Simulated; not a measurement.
**Co, beta-Sn type: geometry optimisation**

Method: DFT, revPBE, plane waves (420 eV) with PAW, scalar-relativistic. (PAW data from PBE, frozen cores regenerated.)

k-point mesh 15×15×10, Fermi-Dirac smearing 0.1 eV, no spin polarisation. Cell and atoms relax.

Starting structure:

```yaml
crystal:
  lattice:
    - [-2.1999784191, 2.1999784191, 1.2011882168]
    - [2.1999784191, -2.1999784191, 1.2011882168]
    - [2.1999784191, 2.1999784191, -1.2011882168]
  atoms:
    - { symbol: Co, position: [0.0, 0.0, 0.0] }
    - { symbol: Co, position: [0.75, 0.25, 0.5] }
hamiltonian:
  xc: revpbe
  pseudopotentials:
    kind: paw
    paw:
      Co: "pseudopotentials/Co.paw"
basis:
  ecutwfc: 420
  fft_grid_basis: typed
kpoints:
  mp_grid: { grid: [15, 15, 10], shift: [0, 0, 0] }
magnetization:
  spin_polarized: false
scf:
  occupations: { method: fermi_dirac, width: 0.1 }
relax:
  max_steps: 60
  f_tol: 0.01
  cell: {}
output:
  write_density: true
  write_potential: true
  elf: true
  volumetric_format: npy
```

**Question.** What cell does the relaxation end in?

**Answer.** Cmcm with a = 2.432 Å, b = 7.444 Å, c = 2.448 Å; 11.08 Å³ per atom against 11.63 at the start (-4.7 %).

The cell has left the beta-Sn structure type; it ends in Cmcm.

**Question.** How much energy does the relaxation gain?

**Answer.** 315.4 meV per atom.

Path of the relaxation (the plane waves are chosen anew near the end, which can shift the energy a little):

```csv
step,E − E(final) (meV/atom),V (Å³/atom),P (GPa),max force (eV/Å)
0,315.41,11.627,-1.03,0.000
1,309.63,11.599,-0.65,0.000
2,305.11,11.544,0.36,0.000
3,305.12,11.579,-0.24,0.000
4,305.10,11.565,0.00,0.000
5,305.10,11.565,0.00,0.000
6,305.10,11.564,0.00,0.000
7,305.10,11.564,0.01,0.001
8,305.03,11.563,0.03,0.004
9,302.11,11.549,0.13,0.038
10,279.97,11.488,0.17,0.128
11,245.42,11.381,0.29,0.165
12,224.32,11.282,1.05,0.145
13,176.31,11.168,1.37,0.010
14,107.67,11.021,0.79,0.117
15,65.59,10.773,1.70,0.145
16,65.27,10.849,-2.10,0.044
17,62.17,10.777,0.31,0.021
18,62.10,10.796,-0.62,0.007
19,62.01,10.771,0.27,0.001
20,61.99,10.777,0.03,0.000
21,61.99,10.778,0.00,0.000
22,20.41,10.778,6.76,0.016
23,4.87,10.939,2.92,0.027
24,0.78,11.063,0.13,0.008
```

The k-point mesh keeps fewer symmetry operations than the starting structure has, so the cell can leave it.

Spin polarisation is off here; a magnetic state may lie lower.

Cost: the revPBE relaxation behind this (2 atoms in its input) needed 6 min of wall time on 2 threads (processor not recorded). The program was a development build.
